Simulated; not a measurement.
Trial structures of Tl₃O: starts and ends

All numbers below come from DFT PBE, scalar-relativistic, plane waves, PAW. All cells share a 420 eV cutoff and Γ-centred k meshes spaced about 0.3 Å⁻¹ or finer (0.25 for metals, 2π included). No spin polarisation in the final relaxations.

Each guess was relaxed in cell and atoms at zero pressure, within the symmetry of its start. These are static total energies at zero pressure. Coordination counts Tl atoms around O (those within 1.25 times the shortest such distance or 1.15 times the sum of covalent radii; a plus sign parts nearer from farther groups; the shortest distance is added where it is long for a bond).

| guess | made from | start group | V start (Å³/atom) | end group | V end (Å³/atom) | coordination at the end | gap on mesh (eV) | E over the lowest end (meV/atom) |
| --- | --- | --- | --- | --- | --- | --- | --- | --- |
| 1 | random cell | I4/mmm | 30.0 | ? | ? | ? | ? | ? |
| 2 | random cell | Cmmm | 28.9 | Cmmm | 26.6 | O 4 | 0 | 50 |
| 3 | random cell | Amm2 | 31.1 | Amm2 | 34.1 | O 3+2 | 0 | 82 |
| 4 | random cell | P3 | 29.5 | P-62m | 30.3 | O 3 | 0 | 73 |
| 5 | random cell | P-6m2 | 31.8 | P-6m2 | 35.6 | O 6 from 2.6 Å | 0 | 124 |
| 6 | Ti3Nb type | Amm2 | 31.5 | Amm2 | 26.0 | O 6 from 2.6 Å | 0 | 0 |

Guess 1 as it starts:

```xyz
4
Lattice="-2.6435 2.6435 4.2899 2.6435 -2.6435 4.2899 2.6435 2.6435 -4.2899" Properties=species:S:1:pos:R:3 pbc="T T T"
Tl    0.0000    0.0000    2.3299
Tl    0.0000    0.0000    6.2499
Tl    0.0000    0.0000    0.0000
O     0.0000    0.0000    4.2899
```

Task: Predict the end of this guess and its energy over the lowest end.

Result: It ends in space group I4/mmm (No. 139), with a = 4.295 Å, c = 11.751 Å, 27.1 Å³/atom and no gap. It lies 90 meV/atom over the lowest end, within the noise of guess 3 and below guess 5. Counting Tl atoms around O, this end has O 2 and the lowest (guess 6) has O 6 from 2.6 Å.

```cif
data_structure
_symmetry_space_group_name_H-M 'I4/mmm'
_symmetry_Int_Tables_number 139
_cell_length_a 4.2948
_cell_length_b 4.2948
_cell_length_c 11.7508
_cell_angle_alpha 90.000
_cell_angle_beta 90.000
_cell_angle_gamma 90.000
_cell_volume 216.75
loop_
_atom_site_label
_atom_site_type_symbol
_atom_site_symmetry_multiplicity
_atom_site_Wyckoff_symbol
_atom_site_fract_x
_atom_site_fract_y
_atom_site_fract_z
_atom_site_occupancy
Tl1 Tl 4 e 0.00000 0.00000 0.30764 1
Tl2 Tl 2 a 0.00000 0.00000 0.00000 1
O1 O 2 b 0.50000 0.50000 0.00000 1
```

Energies over the elements count from the elements' standard structures at the same level (O₂ as a molecule), with no fitted energy shifts.

Task: Is the lowest end bound against the elements?

Result: Yes: its formation energy is −0.35 eV/atom. It lies below the elements, which doesn't yet make it stable against other compounds or structures.

The k mesh leaves some 4 meV/atom of noise in the energy of each metallic cell. These runs have no spin–orbit coupling, which can matter for Tl. In Amm2 at 26.0 Å³/atom, Cmmm, P-62m, Amm2 at 34.1 Å³/atom, I4/mmm and others an odd number of electrons in the primitive cell allows no gap without spin; a larger cell or a magnetic state could open one. Cells relaxed within their symmetry can be saddle points; a later kick test found a lower structure for Tl3O Cmmm and Tl3O P-62m. A lower structure may well exist outside this small set. Some structure types and database cells were kept out of the candidates from the start, so a known form may be missing.

Run times: 12 of the runs behind this (PBE cell relaxation; inputs of 4 atoms) took 38 s to 5.8 min of wall time each (median 1.7 min), on one thread of Intel Xeon at 2.7 GHz. Launch command: `dft run input.yaml --threads 1 --pin off --max-ram 2560MiB --backend cpu --events-out ev --progress --plain --runs-dir out`. The hosts were shared, so the times are rough. The program was a development build.
